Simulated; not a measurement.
All numbers below come from DFT PBE, scalar-relativistic, plane waves, PAW. Cutoff 420 eV, Γ-centred meshes of about 0.25 Å⁻¹ or finer for metals and 0.3 Å⁻¹ for insulators (2π included), Gaussian smearing. No spin polarisation.

These are static total energies at zero pressure.

Two relaxed structures of Si₄Se₃:

A.

```xyz
7
Lattice="1.8700 1.0796 12.6542 -1.8700 1.0796 12.6542 0.0000 -2.1593 12.6542" Properties=species:S:1:pos:R:3 pbc="T T T"
Si    0.0000    0.0000    6.0036
Si    0.0000    0.0000   31.9590
Si    0.0000    0.0000   11.0604
Si    0.0000    0.0000   26.9023
Se    0.0000    0.0000   22.3909
Se    0.0000    0.0000   15.5718
Se    0.0000    0.0000    0.0000
```

B.

```xyz
14
Lattice="3.6817 0.0000 0.0000 0.0000 3.8192 0.0000 0.0000 0.0000 27.2201" Properties=species:S:1:pos:R:3 pbc="T T T"
Si    1.8409    1.9096   22.0109
Si    1.8409    0.0000   20.6669
Si    0.0000    1.9096    4.5610
Si    1.8409    0.0000    1.7926
Si    1.8409    1.9096    3.1517
Si    0.0000    1.9096   11.2575
Si    1.8409    0.0000   14.0257
Si    0.0000    0.0000   12.6174
Se    0.0000    1.9096   23.4607
Se    0.0000    0.0000   19.2179
Se    0.0000    0.0000    5.9733
Se    0.0000    0.0000    0.3346
Se    1.8409    1.9096    9.8015
Se    1.8409    1.9096   15.4395
```

Task: Which is lower in energy, and by how much?

Result: B is lower, by 236 meV/atom. A has space group R-3m (No. 166), 21.9 Å³/atom and no gap on its mesh; B has space group Pmm2 (No. 25), 27.3 Å³/atom and no gap. Counting Se atoms around Si (those within 1.25 times the shortest such distance or 1.15 times the sum of covalent radii, 1.27 where that leaves under three; a plus sign parts nearer from farther groups; the shortest distance is added where it exceeds 1.18 times the sum of covalent radii; a slash parts the counts of unlike sites), A has Si 3+3 from 3.8 Å/6 and B has Si 2/8 from 3.9 Å. A and B both hold Si–Si nets. In A, around Si on its first site lie 3 Si at 2.25 Å; around Si on its second site lie 6 Se at 2.53–2.68 Å; around Se on a site of symmetry 3m lie 3 Si at 2.53 Å; 1 more site not described. In B, around Si on its first site lie 2 Si at 2.34 Å and 2 Se at 2.34 Å; Si on its second site has 2 Si at 2.34 Å and 2 Se at 2.34 Å; Se on its first site is surrounded by 2 Si at 2.34 Å; 11 more sites not described. Both come from trial cells of a structure search.

No dispersion correction is applied, so the spacing and binding between layers, chains or molecules are poorly described (R-3m, Pmm2), and this can change margins and order among such cells. The zero gap of Pmm2 may come from the functional, which often closes small gaps, or the cell may be a true semimetal. Cells relaxed within their symmetry can be saddle points.

Time and hardware: of two of the runs behind this (PBE cell relaxation; inputs of 7 to 14 atoms), the shorter needed 12 min of wall time and the longer 36 min, on one thread of Intel Xeon at 2.5 GHz (Skylake/Cascade Lake). Launch command: `dft run input.yaml --threads 1 --pin off --max-ram 2560MiB --backend cpu --events-out ev --progress --plain --runs-dir out`. The hosts were shared with other jobs. The program was a development build.
